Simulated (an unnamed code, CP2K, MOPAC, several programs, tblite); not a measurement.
Energy against volume for CsH built on the zincblende prototype, at fixed shape and fractional coordinates, computed by several methods (PBE and r2SCAN, where shown, with plane waves in the unnamed code); the cell shown is that of r2SCAN. It is cubic, F-43m (No. 216); conventional cell a = 6.990 Å, 42.70 Å³ an atom. Cs has 4 H at 3.03 Å; H has 4 Cs at 3.03 Å. These are computed values for a spin-unpolarised cell that may be hypothetical; none is a measurement. Energies count from each curve's lowest point; fits are third-order Birch-Murnaghan.

```cif
data_structure
_symmetry_space_group_name_H-M 'F-43m'
_symmetry_Int_Tables_number 216
_cell_length_a 6.9903
_cell_length_b 6.9903
_cell_length_c 6.9903
_cell_angle_alpha 90.000
_cell_angle_beta 90.000
_cell_angle_gamma 90.000
_cell_volume 341.58
loop_
_atom_site_label
_atom_site_type_symbol
_atom_site_symmetry_multiplicity
_atom_site_Wyckoff_symbol
_atom_site_fract_x
_atom_site_fract_y
_atom_site_fract_z
_atom_site_occupancy
Cs1 Cs 4 a 0.00000 0.00000 0.00000 1
H1 H 4 d 0.25000 0.25000 0.75000 1
```

PBE/SZV (CP2K), on the shape of the cell shown:
```tsv
V (Å³/atom)	E (meV/atom)
37.574	121.55
40.136	65.40
42.698	29.48
45.260	8.92
47.822	0.00
```
The lowest point is an end point, so the minimum isn't bracketed.

PBE/DZVP (CP2K), on the shape of the cell shown:
```
V (Å³/atom)  E (meV/atom)
     37.574          0.86
     40.136          0.00
     42.698          7.36
     45.260         20.64
     47.822         38.23
```
V₀ = 39.05 Å³ an atom and B₀ = 9 GPa.

GFN2-xTB (tblite), on the shape of the cell shown, as a cluster of 64 atoms at the zone centre:
```csv
V (Å³/atom),E (meV/atom)
37.574,75.25
40.136,67.59
42.698,49.65
45.260,25.78
47.822,0.00
```
The lowest point is an end point, so the minimum isn't bracketed.

**Question.** r2SCAN, on the shape of its own relaxed cell, gives

| V (Å³/atom) | E (meV/atom) |
| --- | --- |
| 40.136 | 3.64 |
| 41.417 | 0.92 |
| 42.698 | 0.00 |
| 43.979 | 0.64 |
| 45.260 | 2.65 |

What equilibrium volume and bulk modulus follow?

**Answer.** V₀ = 42.79 Å³ an atom and B₀ = 6 GPa.

PM7 (MOPAC), on the shape of the cell shown, as a cluster of 64 atoms at the zone centre:
```
V (Å³/atom)  E (meV/atom)
     37.574          0.00
     40.136        177.43
     42.698        346.42
     45.260        507.47
     47.822        657.80
```
The lowest point is an end point, so the minimum isn't bracketed.

Wall-clock times: r2SCAN single point in the unnamed code (5 runs, 2 atoms), 1.9 to 2.2 s each on 2 threads. They ran on Arm Neoverse V2. The times give a sense of scale. The hosts were shared, so the times are rough. The unnamed code was a development build.
